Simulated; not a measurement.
Al3GaAs4 (ordering on rocksalt) by several functionals

All numbers come from a plane-wave code. The calculation is non-magnetic, and the structure need not be a phase that has been made.

Structure: Al3GaAs4 as one 8-atom ordering (Pm-3m) on the rocksalt lattice, at its r2SCAN minimum. It is cubic, Pm-3m (No. 221); conventional cell a = 5.271 Å, 18.31 Å³ an atom. Al has 6 As at 2.64 Å; As has 4 Al at 2.64 Å and 2 Ga at 2.64 Å; Ga has 6 As at 2.64 Å; As has 6 Al at 2.64 Å.

```xyz
8
Lattice="5.2713 0.0000 0.0000 0.0000 5.2713 0.0000 0.0000 0.0000 5.2713" Properties=species:S:1:pos:R:3 pbc="T T T"
Al    2.6356    0.0000    0.0000
As    0.0000    2.6356    2.6356
Al    0.0000    2.6356    0.0000
As    2.6356    0.0000    2.6356
Al    0.0000    0.0000    2.6356
As    2.6356    2.6356    0.0000
Ga    2.6356    2.6356    2.6356
As    0.0000    0.0000    0.0000
```

Relaxed lattice by functional, symmetry kept:
```csv
functional,k mesh,a (Å),volume (Å³/atom)
PBE,6×6×6,5.327,18.90
r2SCAN,4×4×4,5.271,18.31
```

Gaps on the r2SCAN cell, each the least over its mesh and the special points:
```json
{"level": "PBE", "k mesh": "6×6×6", "gap (eV)": "none (overlap 1.38)", "kind": "–", "edges": "–", "least direct gap (eV)": "–"}
{"level": "PBE+SOC", "k mesh": "6×6×6", "gap (eV)": "none (overlap 1.38)", "kind": "–", "edges": "–", "least direct gap (eV)": "–"}
{"level": "r2SCAN", "k mesh": "6×6×6", "gap (eV)": "none (overlap 1.20)", "kind": "–", "edges": "–", "least direct gap (eV)": "–"}
```
All runs use a smearing of 0.02 eV.
Wave cutoffs: 420 eV, 500 eV (r2SCAN).
Points off the special ones are mesh points or PBE's searched band edges, reused at the other levels.

r2SCAN gives no gap: the lowest nominally empty band dips 1.20 eV below the top of the last filled one (its bottom at Γ–R (0.20 of the way from Γ), the top at M–Γ (0.33 of the way from M)), so the cell is a metal or semimetal at this level. PBE+SOC gives no gap: the lowest nominally empty band dips 1.38 eV below the top of the last filled one (its bottom at Γ–R (0.20 of the way from Γ), the top at M–Γ (0.33 of the way from M)), so the cell is a metal or semimetal at this level.

No level opens a gap, but no hybrid is among them, and semilocal functionals can close a real gap.

Only the levels marked +SOC include spin-orbit coupling.
